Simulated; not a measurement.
Computed with an electronic-structure code, DFT PBE, scalar-relativistic, plane waves, PAW. All cells share a 420 eV cutoff and Γ-centred k meshes spaced about 0.3 Å⁻¹ or finer (0.25 for metals, 2π included). No spin polarisation.

This relaxed ScS4 cell comes from a structure search over trial cells.

```
Sc S
1.0
     5.56809    0.00000    0.00000
     0.00000    5.56809    0.00000
     0.00000    0.00000    7.17491
Sc S
2 8
Direct
  0.50000 0.50000 0.00000
  0.00000 0.00000 0.00000
  0.86904 0.36904 0.22091
  0.13096 0.63096 0.22091
  0.86904 0.63096 0.77909
  0.13096 0.36904 0.77909
  0.63096 0.13096 0.77909
  0.36904 0.86904 0.77909
  0.36904 0.13096 0.22091
  0.63096 0.86904 0.22091
```

Problem. Does it survive phonon and random-displacement tests?

Solution. As far as tested, yes. The phonons at Γ show no imaginary mode. (Phonon run: 6×6×6 k mesh, Gaussian smearing of 0.10 eV.) After random moves of the atoms it relaxes back. Other q points weren't tested. The optical modes at Γ run from 116 to 482 cm⁻¹. Sc is surrounded by 8 S at 2.70 Å; S is surrounded by 1 S at 2.06 Å and 2 Sc at 2.70 Å.

Weakly bound directions are ill-defined at this level, which has no dispersion term. Phonons of metals hang on the k mesh and the smearing.

Wall-clock times, where recorded: PBE phonon run, 3.1 min on 3 threads; PBE cell relaxation (10 atoms), 3.1 min on one thread. They ran on AMD EPYC 7R43 (Zen 3). The times give a sense of scale, and aren't a controlled comparison. The hosts were shared with other jobs. The program was a development build.
